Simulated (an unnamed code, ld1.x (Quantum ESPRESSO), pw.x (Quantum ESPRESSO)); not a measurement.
# boron (B): does the PAW potential hold in the solid?

ld1.x (Quantum ESPRESSO) 7.5 input, shortened:

```
&input
   title='B', zed=5., rel=1, dft='PBE', iswitch=3,
   config='[He] 2s2 2p1 3d-2'
 /
 &inputp
   pseudotype=3, lpaw=.true., tm=.true., lloc=-1, rcloc=2.50,
   nlcc=.true., new_core_ps=.true., rcore=1.55,
   which_augfun='BESSEL', rmatch_augfun=1.05
 /
5
2S  1  0   2.00   0.00  1.35  1.80  0.0
2S  1  0   0.00   0.05  1.35  1.80  0.0
2P  2  1   1.00   0.00  3.70  4.15  0.0
2P  2  1   0.00   0.60  3.70  4.15  0.0
3D  3  2  -2.00   0.45  3.10  4.05  0.0
 &test
   configts(1)='2s2 2p1'
 /
```

Atomic tests: cutoffs needed: 6 Ry and 10 Ry (the cutoffs (Ry, on a coarse ladder) from which the occupation-weighted sum of valence levels, in a spherical-Bessel basis at the reference potential, stays within 10 and 1 mRy of its value at 400 Ry); ghost test: no extra level below or beside the all-electron valence levels (s, p, d, f tested) (spherical-Bessel basis up to 400 Ry, 20 bohr box); configuration tests: test run stopped at test 1 of 7 (negative rho).

Crystal test: fcc B in pw.x 7.5, no spin, 18³ k-points, Fermi–Dirac smearing 0.01 Ry, cutoffs 40/320 Ry. The lattice is a test structure that the element need not adopt, and mesh and smearing are coarse.

pw.x input:

```
&control
  calculation='scf', prefix='x', pseudo_dir='./', outdir='./tmp', tstress=.true., disk_io='none'
/
&system
  ibrav=0, nat=1, ntyp=1, ecutwfc=40, ecutrho=320, nbnd=8,
  occupations='smearing', smearing='fd', degauss=0.01
/
&electrons
  conv_thr=1e-09, mixing_beta=0.4, electron_maxstep=70
/
ATOMIC_SPECIES
B 1.0 B.UPF
CELL_PARAMETERS angstrom
  0.00000000 1.43403007 1.43403007
  1.43403007 0.00000000 1.43403007
  1.43403007 1.43403007 0.00000000
ATOMIC_POSITIONS crystal
B 0.0000 0.0000 0.0000
K_POINTS automatic
18 18 18 0 0 0
```

```bash
pw.x < B.scf.in > B.scf.out
```

Task: How does the run end?

Result: Failed: no self-consistency to 1e-9 Ry within 70 iterations. The largest radius (4.15 bohr) exceeds half the bond length (1.92 bohr), so the spheres overlap, which is one possible source of error among others. Atomic configuration tests: test run stopped at test 1 of 7 (negative rho). The logarithmic derivative shows an extra or strongly shifted pseudo pole above the reference energy (d near 2.01 Ry). The log shows:

```
Message from routine setup:
     using ibrav=0 with symmetry is DISCOURAGED, use correct ibrav instead
     lattice parameter (alat)  =       3.8324  a.u.
     unit-cell volume          =      39.8017 (a.u.)^3
     number of electrons       =         3.00
     number of Kohn-Sham states=            8
     kinetic-energy cutoff     =      40.0000  Ry
     charge density cutoff     =     320.0000  Ry
     scf convergence threshold =      1.0E-09
     Exchange-correlation= SLA  PW   PBX  PBC
     number of k points=   195  Fermi-Dirac smearing, width (Ry)=  0.0100
     iteration #  1     ecut=    40.00 Ry     beta= 0.40
     total energy              =     -11.04432035 Ry
     estimated scf accuracy    <       0.02143920 Ry
     iteration #  2     ecut=    40.00 Ry     beta= 0.40
     total energy              =     -11.03469729 Ry
     estimated scf accuracy    <       0.08068418 Ry
     iteration #  3     ecut=    40.00 Ry     beta= 0.40
     total energy              =     -11.09215929 Ry
     estimated scf accuracy    <       0.08824789 Ry
     iteration #  4     ecut=    40.00 Ry     beta= 0.40
     total energy              =     -11.14345114 Ry
     estimated scf accuracy    <       0.00712402 Ry
     [... 62 iterations left out ...]
     iteration # 67     ecut=    40.00 Ry     beta= 0.40
     total energy              =     -11.14528149 Ry
     estimated scf accuracy    <       0.00019436 Ry
     iteration # 68     ecut=    40.00 Ry     beta= 0.40
     total energy              =     -11.14523391 Ry
     estimated scf accuracy    <       0.00052685 Ry
     iteration # 69     ecut=    40.00 Ry     beta= 0.40
     total energy              =     -11.14524853 Ry
     estimated scf accuracy    <       0.00021256 Ry
     iteration # 70     ecut=    40.00 Ry     beta= 0.40
     total energy              =     -11.14525488 Ry
     estimated scf accuracy    <       0.00024848 Ry
     convergence NOT achieved after  70 iterations: stopping
     Message from routine punch:
     Nothing written, as per user request (disk_io='none')
```
